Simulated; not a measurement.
All numbers below come from DFT PBE, scalar-relativistic, plane waves, PAW. All cells share a 420 eV cutoff and Γ-centred k meshes spaced at most about 0.3 Å⁻¹ (about 0.25 or finer for metals, 2π included). No spin polarisation.

These are static total energies at zero pressure.

Question: Which of these relaxed structures of Sn2As2Se is the lowest in energy?
A.

```xyz
5
Lattice="5.3244 0.0000 0.0000 -2.6622 4.6111 0.0000 0.0000 0.0000 10.2705" Properties=species:S:1:pos:R:3 pbc="T T T"
Sn    0.0000    3.0741    0.0000
Sn    2.6622    1.5370    0.0000
As    0.0000    0.0000    4.0758
As    0.0000    0.0000    6.1947
Se    0.0000    0.0000    0.0000
```

B.

```xyz
5
Lattice="2.8420 -5.6400 0.0000 2.8420 5.6400 0.0000 0.0000 0.0000 5.0074" Properties=species:S:1:pos:R:3 pbc="T T T"
Sn    4.2728    0.0000    0.0000
Sn    1.4113    0.0000    0.0000
As    1.4210    2.8200    0.0000
As    1.4210   -2.8200    0.0000
Se    2.8420    0.0000    2.5037
```

C.

```xyz
5
Lattice="5.1695 0.0000 0.0000 -2.5847 4.4769 0.0000 0.0000 0.0000 5.8274" Properties=species:S:1:pos:R:3 pbc="T T T"
Sn    0.0000    2.9846    2.9137
Sn    2.5847    1.4923    2.9137
As    0.0000    2.9846    0.0000
As    2.5847    1.4923    0.0000
Se    0.0000    0.0000    2.9137
```

Answer: C. The next of these, B, lies 155 meV/atom higher. Forms: C P6/mmm; B Cmmm; A P6/mmm. Counting As or Se atoms around Sn (for each partner element, those within 1.25 times its shortest distance or 1.15 times the sum of covalent radii, where it is the nearest in units of that sum or under 1.3; the shortest distance is added where it exceeds 1.18 times the sum of covalent radii): C has Sn 5; B has Sn 4; A has Sn 3 from 3.1 Å. A holds As–As pairs (shortest 2.12 Å) (bonds between like non-metal atoms; other contacts aren't counted). All come from invented guesses. The lowest form computed isn't among them: it has space group I4/mmm (No. 139), 25.1 Å³/atom and lies 189 meV/atom below the best shown. Even the lowest of the cells shown lies +0.20 eV/atom against the elements.

Weakly bound directions are ill-defined at this level, which has no dispersion term (P6/mmm at 50.4 Å³/atom), and this can change margins and order among such cells. Cells relaxed within their symmetry can be saddle points. Some types were kept out of the candidates beforehand, so the set may lack a known form.
